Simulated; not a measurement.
An input:

```yaml
crystal:
  lattice:
    - [2.3765216496, 0.0, 0.0]
    - [-1.1882608248, 2.0581281212, 0.0]
    - [0.0, 0.0, 7.871513567]
  atoms:
    - { symbol: Fe, position: [0.0, 0.0, 0.0], spin: 1.052 }
    - { symbol: Fe, position: [0.0, 0.0, 0.5], spin: 1.052 }
    - { symbol: Fe, position: [0.3333333333, 0.6666666667, 0.25], spin: -1.659 }
    - { symbol: Fe, position: [0.6666666667, 0.3333333333, 0.75], spin: -1.659 }
hamiltonian:
  xc: rpbe
  pseudopotentials:
    kind: paw
    paw:
      Fe: "pseudopotentials/Fe.paw"
basis:
  ecutwfc: 420
  fft_grid_basis: typed
kpoints:
  mp_grid: { grid: [16, 16, 5], shift: [0, 0, 0] }
magnetization:
  spin_polarized: true
scf:
  occupations: { method: fermi_dirac, width: 0.05 }
  lower_state_search: "off"
output:
  stress: true
```

Output

```
Engine: dft, aarch64-unknown-linux-gnu
Pseudopotentials: kind: paw
Pseudopotential: Fe, paw, valence charge 16, recommended cutoff 420 eV (normal) 
Functional definition: RPBE
  parameter kappa = 0.804
  parameter beta = 0.06672455060314922
  exchange = rpbe_x(kappa = kappa, mu = beta*pi^2/3)
  correlation = pbe_c(beta = beta)
Crystal: 4 atoms, lattice volume = 38.501 Å³
Basis set: ecut = 420 eV, 723 PW (Γ)
Bands: 42, of which v1, the nominal top of the filled ones, is band 32 counted from 1 (31 counted from 0)
Symmetry: 24 space group operations
Space group: P63/mmc (ITA 194), of the structure as read, at distance tolerance 3.4e-5 Å
Magnetic group: BNS 194.263 (UNI 1493), of the structure as read, at distance tolerance 3.4e-5 Å
k-points: 90 of 1280
Non-local potential: Fe, projectors of the file, l = 0: 3, l = 1: 2, l = 2: 3, l = 3: 1
PAW form: soft (Blöchl's): semilocal exchange-correlation on the pseudo side does not see the compensation charge
PAW frozen core: Fe, regenerated for the run's functional, and the local potential with it (the file was generated under x = pbe(κ = 0.804, μ = 0.2195149727645171), c = pbe(β = 0.06672455060314922))
PAW one-centre angular grid: Fe, 590 points (default); XC on 64 Gauss nodes
Initial density: superposition of atomic densities (chi_scale 0.1, normalization cell)
Starting moments: Σ|m| = 5.422 μB on 4 of 4 sites
Initial wavefunctions: pseudopotential atomic-orbital guess
Functional: x = rpbe, c = pbe(β = 0.06672455060314922)
SCF iter   1: F=—  HF=-17940.654090 eV  |F-HF|=—  |Δ(HF+E_count)|=         —  Δρ=7.83e-2 (↑6.71e-2 ↓7.83e-2)  dr2=3.56e0  dr2_m=5.35e-1  M=-0.899 μB ∫|m|=3.878 μB  β_m=0.30  ethr=3.10e-3  ⟨swp⟩=5.4  Hψ=24827  notcnv=0  defer=34
SCF iter   2: F=—  HF=-17940.081288 eV  |F-HF|=—  |Δ(HF+E_count)|=   5.73e-1  Δρ=3.93e-2 (↑3.93e-2 ↓3.80e-2)  dr2=7.38e-1  dr2_m=2.71e-1  M=-0.890 μB ∫|m|=3.846 μB  β_m=0.30  ethr=3.10e-3  ⟨swp⟩=3.4  Hψ=12996  notcnv=0  defer=214
SCF iter   3: F=—  HF=-17940.121139 eV  |F-HF|=—  |Δ(HF+E_count)|=   3.99e-2  Δρ=7.83e-2 (↑4.00e-2 ↓7.83e-2)  dr2=6.45e0  dr2_m=1.59e-1  M=-1.078 μB ∫|m|=3.809 μB  β_m=0.30  ethr=1.15e-3  ⟨swp⟩=2.6  Hψ=11772  notcnv=0  defer=214
SCF iter   4: F=—  HF=-17939.913103 eV  |F-HF|=—  |Δ(HF+E_count)|=   2.08e-1  Δρ=2.18e-2 (↑2.18e-2 ↓1.58e-2)  dr2=4.78e-2  dr2_m=1.14e-1  M=-0.911 μB ∫|m|=3.693 μB  β_m=0.30  ethr=1.15e-3  ⟨swp⟩=2.1  Hψ=10270  notcnv=0  defer=205
SCF iter   5: F=—  HF=-17939.893035 eV  |F-HF|=—  |Δ(HF+E_count)|=   2.01e-2  Δρ=1.70e-2 (↑1.70e-2 ↓1.46e-2)  dr2=5.00e-3  dr2_m=8.66e-2  M=-0.907 μB ∫|m|=3.605 μB  β_m=0.30  ethr=7.46e-5  ⟨swp⟩=3.9  Hψ=15790  notcnv=0  defer=205
SCF iter   6: F=—  HF=-17939.912056 eV  |F-HF|=—  |Δ(HF+E_count)|=   1.90e-2  Δρ=1.42e-2 (↑1.42e-2 ↓1.36e-2)  dr2=1.88e-3  dr2_m=6.74e-2  M=-0.908 μB ∫|m|=3.525 μB  β_m=0.30  ethr=7.81e-6  ⟨swp⟩=2.1  Hψ=11533  notcnv=0  defer=205
...
SCF iter  20: F=—  HF=-17939.969868 eV  |F-HF|=—  |Δ(HF+E_count)|=   1.70e-3  Δρ=1.12e-3 (↑1.12e-3 ↓8.97e-4)  dr2=2.13e-4  dr2_m=2.94e-4  M=-1.252 μB ∫|m|=1.789 μB  β_m=0.43  ethr=1.05e-8  ⟨swp⟩=3.8  Hψ=20647  notcnv=0  defer=177
SCF iter  21: F=—  HF=-17939.970059 eV  |F-HF|=—  |Δ(HF+E_count)|=   1.92e-4  Δρ=5.35e-4 (↑4.82e-4 ↓5.35e-4)  dr2=4.49e-5  dr2_m=7.43e-5  M=-1.301 μB ∫|m|=1.691 μB  β_m=0.60  ethr=1.05e-8  ⟨swp⟩=3.2  Hψ=16992  notcnv=0  defer=174
SCF iter  22: F=—  HF=-17939.970162 eV  |F-HF|=—  |Δ(HF+E_count)|=   1.03e-4  Δρ=3.31e-4 (↑3.31e-4 ↓2.71e-4)  dr2=9.49e-6  dr2_m=2.81e-5  M=-1.302 μB ∫|m|=1.703 μB  β_m=0.69  ethr=1.05e-8  ⟨swp⟩=2.5  Hψ=14185  notcnv=0  defer=173
SCF iter  23: F=—  HF=-17939.970218 eV  |F-HF|=—  |Δ(HF+E_count)|=   5.57e-5  Δρ=7.25e-4 (↑6.86e-4 ↓7.25e-4)  dr2=8.80e-4  dr2_m=8.26e-6  M=-1.308 μB ∫|m|=1.709 μB  β_m=0.51  ethr=1.05e-8  ⟨swp⟩=2.2  Hψ=13419  notcnv=0  defer=173  recentre
SCF iter  24: F=—  HF=-17939.970185 eV  |F-HF|=—  |Δ(HF+E_count)|=   3.30e-5  Δρ=3.96e-4 (↑3.96e-4 ↓2.51e-4)  dr2=1.00e-4  dr2_m=1.86e-5  M=-1.309 μB ∫|m|=1.707 μB  β_m=0.76  ethr=1.05e-8  ⟨swp⟩=2.2  Hψ=13156  notcnv=0  defer=173
SCF iter  25: F=—  HF=-17939.970216 eV  |F-HF|=—  |Δ(HF+E_count)|=   3.15e-5  Δρ=1.33e-4 (↑1.33e-4 ↓8.36e-5)  dr2=9.13e-6  dr2_m=2.11e-6  M=-1.327 μB ∫|m|=1.738 μB  β_m=0.81  ethr=1.05e-8  ⟨swp⟩=2.6  Hψ=14551  notcnv=0  defer=173
SCF iter  26: F=—  HF=-17939.970218 eV  |F-HF|=—  |Δ(HF+E_count)|=   1.18e-6  Δρ=4.70e-5 (↑4.66e-5 ↓4.70e-5)  dr2=1.87e-6  dr2_m=1.50e-7  M=-1.332 μB ∫|m|=1.742 μB  β_m=0.78  ethr=1.05e-8  ⟨swp⟩=2.2  Hψ=10077  notcnv=0  defer=172
SCF iter  27: F=—  HF=-17939.970218 eV  |F-HF|=—  |Δ(HF+E_count)|=   2.40e-8  Δρ=2.04e-5 (↑2.04e-5 ↓7.16e-6)  dr2=2.95e-7  dr2_m=3.22e-8  M=-1.333 μB ∫|m|=1.743 μB  β_m=0.69  ethr=2.92e-9  ⟨swp⟩=2.3  Hψ=10140  notcnv=0  defer=172
iter 28 met the thresholds in force, and the SCF goes on: an eigenvalue changes by 0.87 meV, over its tolerance of 0.50 meV (output.eigenvalues, Limitations)
SCF iter  28: F=-17939.970218 eV  HF=-17939.970218 eV  |F-HF|=4.29e-8  |Δ(HF+E_count)|=   3.23e-8  Δρ=7.96e-6 (↑6.95e-6 ↓7.96e-6)  dr2=5.05e-8  dr2_m=4.07e-9  M=-1.333 μB ∫|m|=1.745 μB  β_m=0.63  ethr=1.56e-10  ⟨swp⟩=3.2  Hψ=27959  notcnv=0
SCF iter  29: F=-17939.970218 eV  HF=-17939.970218 eV  |F-HF|=5.49e-10  |Δ(HF+E_count)|=   3.25e-9  Δρ=2.86e-6 (↑2.86e-6 ↓2.39e-6)  dr2=2.27e-9  dr2_m=2.01e-9  M=-1.333 μB ∫|m|=1.745 μB  ethr=7.89e-11  ⟨swp⟩=2.1  Hψ=23538  notcnv=0
SCF 1 converged in 29 iterations: F = -17939.970218 eV  dr2 = 2.27e-9
SCF converged after 29 iterations
an eigenvalue changed by more than its tolerance at an iteration that met the thresholds in force, so the SCF went on 1 time: the last check found none over its tolerance
Magnetization: -1.3327 μB (31.3336 up, 32.6664 down)
Absolute magnetization: 1.8087 μB (∫|ρ↑−ρ↓|, with the PAW one-centre terms)
Spin contamination: 0.1510 ħ² per cell (⟨S²⟩ above its minimum at these occupations)
Per-site moments (μB) at R_I (Å): [(0.06307662537460713, 0.9803151804606429), (0.06307662537460726, 0.9803151804606429), (-0.7349748212818786, 0.9803151804606429), (-0.7349748212818785, 0.9803151804606429)]
Free energy (F): -17939.970218 eV
Harris-Foulkes:  -17939.970218 eV  (|F-HF|=5.49e-10)
Internal energy: -17939.924901 eV  (E = F + TS)
E sigma→0 (E₀):  -17939.947559 eV
Entropy (-TS):   -0.045316 eV (-11.329 meV/atom)
Fermi energy:    22.704316 eV
--- Per-component energies (eV) ---
  E_band       = -612.885592
  E_kinetic    = 1429.479501
  E_local      = -7412.948327  (includes V_loc(G=0)·N_el)
  E_nonlocal   = 848.793068
  E_hartree    = 3159.821793
  E_xc         = -481.348942
  E_vxc        = -619.894825  (∫ρ·V_xc dr)
  E_paw        = -5473.445393  (= ΣΔE_a)
  E_vpaw       = -1177.962784  (= ΣTr[D̂ρ^β])
  E_aug_tail   = 0.003957  (compensation charges beyond the density's cutoff)
  E_ewald      = -10010.088083
  E_core_change = -0.192476  (= ΣΔE_core)
  E_smearing   = -0.045316  (= −TS)
  E_closure    = -0.000000  (closes the sum)
  Σ components = -17939.970218   (vs F -17939.970218, Δ=0.00e0)
--- Stress (GPa, compression-positive) ---
       33.933192       0.000000      -0.000000
        0.000000      33.933192       0.000000
       -0.000000       0.000000      20.305944
  P = ⅓ Tr σ = 29.3908 GPa (293.908 kbar)
```

Timing: the RPBE equation of state behind this (4 atoms in its input) took 26 s on 2 threads of Arm Neoverse V1. The host was shared with other jobs. The program was a development build.
